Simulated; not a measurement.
# Li3Au: from a trial structure to a relaxed crystal

The calculation used an electronic-structure code, DFT PBE, scalar-relativistic, plane waves, PAW. Cutoff 420 eV, Γ-centred k mesh, Gaussian smearing, no spin polarisation in the final step.

Li3Au was placed on the anti-ReO3 structure type (Pm-3m, No. 221), with Au in place of Re, Li in place of O, at a guessed volume.

```xyz
4
Lattice="4.1255 0.0000 0.0000 0.0000 4.1255 0.0000 0.0000 0.0000 4.1255" Properties=species:S:1:pos:R:3 pbc="T T T"
Li    2.0628    0.0000    0.0000
Li    0.0000    2.0628    0.0000
Li    0.0000    0.0000    2.0628
Au    0.0000    0.0000    0.0000
```

Cell and atoms relax at zero pressure; the relaxation can't lower the symmetry of the start. After a coarse first stage the cell is made exact in the group found at 0.06 Å.

Formation energies are uncorrected and refer to the elements' standard structures at the same level.

**Question.** Describe the relaxed structure.

**Answer.** It keeps Pm-3m (No. 221). The result has the ReO3 structure. Conventional cell: a = 5.011 Å. Li is coordinated by 2 Au at 2.51 Å; Au has 6 Li at 2.51 Å.

```cif
data_structure
_symmetry_space_group_name_H-M 'Pm-3m'
_symmetry_Int_Tables_number 221
_cell_length_a 5.0115
_cell_length_b 5.0115
_cell_length_c 5.0115
_cell_angle_alpha 90.000
_cell_angle_beta 90.000
_cell_angle_gamma 90.000
_cell_volume 125.86
loop_
_atom_site_label
_atom_site_type_symbol
_atom_site_symmetry_multiplicity
_atom_site_Wyckoff_symbol
_atom_site_fract_x
_atom_site_fract_y
_atom_site_fract_z
_atom_site_occupancy
Li1 Li 3 d 0.50000 0.00000 0.00000 1
Au1 Au 1 a 0.00000 0.00000 0.00000 1
```

**Question.** What are its volume, energy, density and gap?

**Answer.** The volume per atom is 31.47 Å³, the density is 2.87 g/cm³ and the energy over the elements is -0.02 eV/atom. The gap on the 10×10×10 mesh is 0 eV (a metal).

The final run used a 10×10×10 mesh on its 4-atom cell and 0.10 eV smearing. The k mesh leaves about 4 meV/atom of noise in metals. Spin–orbit coupling is left out. Symmetry constrained the relaxation, so the result can be a saddle point.

Cost: 3 runs of about 1 core-minutes in all, on Intel Xeon Platinum 8259CL (Skylake/Cascade Lake) (shared hosts).